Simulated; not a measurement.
Computed with DFT PBE, scalar-relativistic, plane waves, PAW. All cells share a 420 eV cutoff and Γ-centred k meshes spaced at most about 0.3 Å⁻¹ (about 0.25 or finer for metals, 2π included). No spin polarisation.

Temperature and zero-point effects are left out.

Question: Order these relaxed structures of MgSn2N2 by energy, lowest first, with the energy over the lowest of them.
A. Space group P-3m1 (No. 164), trigonal, a = 3.583 Å, c = 8.173 Å. Around Mg lie 6 Sn at 3.32 Å, 6 Mg at 3.58 Å and 6 N at 3.79 Å; Sn has 3 N at 2.15 Å, 1 N at 2.40 Å and 3 Mg at 3.32 Å; N has 3 Sn at 2.15 Å, 1 Sn at 2.40 Å, 3 N at 2.75 Å, 6 N at 3.58 Å and 3 Mg at 3.79 Å.
B. Space group P4/mmm (No. 123), tetragonal, a = 4.592 Å, c = 5.685 Å. Mg has 2 N at 2.28 Å and 4 Sn at 3.25 Å; Sn on its first site has 2 Sn at 2.84 Å and 8 N at 3.30 Å; Sn on its second site is surrounded by 2 Sn at 2.84 Å and 4 Mg at 3.25 Å; around N lie 1 N at 1.13 Å, 1 Mg at 2.28 Å and 4 Sn at 3.30 Å.

Answer: A (0 meV/atom), B (70 meV/atom). Counting N atoms around Mg and Sn (those within 1.25 times the shortest such distance or 1.15 times the sum of covalent radii; a plus sign parts nearer from farther groups; the shortest distance is added where it is long for a bond; a slash parts the counts of unlike sites): A has Mg 6 from 3.8 Å, Sn 3+1; B has Mg 2, Sn 8 from 3.3 Å/8+8 from 4.0 Å. B holds N–N pairs as short as in free N₂ molecules (shortest 1.13 Å); in A the shortest N–N distance is 2.75 Å. Both come from invented guesses. Shaken at random and relaxed again, A falls into a cell with space group P3m1 (No. 156), 148 meV/atom lower, so it is a saddle point or a shallow minimum. The lowest form computed isn't among them: it has space group P-3m1 (No. 164), 16.8 Å³/atom and lies 0.50 eV/atom below the best shown. Even the lowest of the cells shown lies +0.39 eV/atom against the elements.

Cells without such a test can be saddle points. Some types were kept out of the candidates beforehand, so the set may lack a known form.
